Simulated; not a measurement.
Two states of KPdOF₃

```xyz
12
Lattice="7.4771 0.0000 0.0000 -1.2373 4.3653 0.0000 0.0000 0.0000 22.0759" Properties=species:S:1:pos:R:3 pbc="T T T"
F     2.4724    2.1451   11.7616
F     3.9796    2.4868    8.5000
Pd    1.4881    0.6753   12.2254
Pd    4.9626    4.2579    9.0102
F     1.6027    0.4075   10.3937
F     6.3249    0.1920   13.5759
O     3.2044    0.1847   12.5170
O     4.5519    0.3873    9.3304
K     1.3515    2.8883    8.8856
K     5.0844    1.9837   12.1395
F    -0.1259    3.3057   12.7307
F     6.8002    1.5717    9.5061
```

Method: PBEsol, dipole correction along c with an applied field of -0.191 V/Å; PAW, plane waves to 420 eV, 3×4×1 (shifted by 0.5, 0, 0 steps) mesh, fermi-dirac occupations (width 0.1 eV), atoms fixed.

State A: Pd3 up, O7 up, O8 up (collinear spin). State B: O7 up, O8 down (collinear spin).

Question: Which state is lower, and how do they differ?

Answer: They are level within 1 meV an atom.

| state | free energy (meV/atom) | largest moment in a small sphere (μB) | net moment (μB/cell) | gap on mesh (eV) | pressure (GPa) | largest force (eV/Å) |
| --- | --- | --- | --- | --- | --- | --- |
| A | 0.0 | 0.73 | 3.00 | metal | 1.1 | 3.84 |
| B | 0.8 | 0.72 | 0.40 | 0.08 (under the smearing) | 1.1 | 3.84 |

Origin: a slab in vacuum, so it need not be a known compound. Caveats: the exchange-correlation potential is rough where the density is thin; the k mesh is coarse if the cell is a metal; atoms or cell far from equilibrium; stress is the mean over slab and vacuum.

Of two timed runs behind this (inputs of 12 atoms), the shorter needed 68 s of wall time and the longer 72 s, on 4 threads (processor not recorded). The program was a development build.
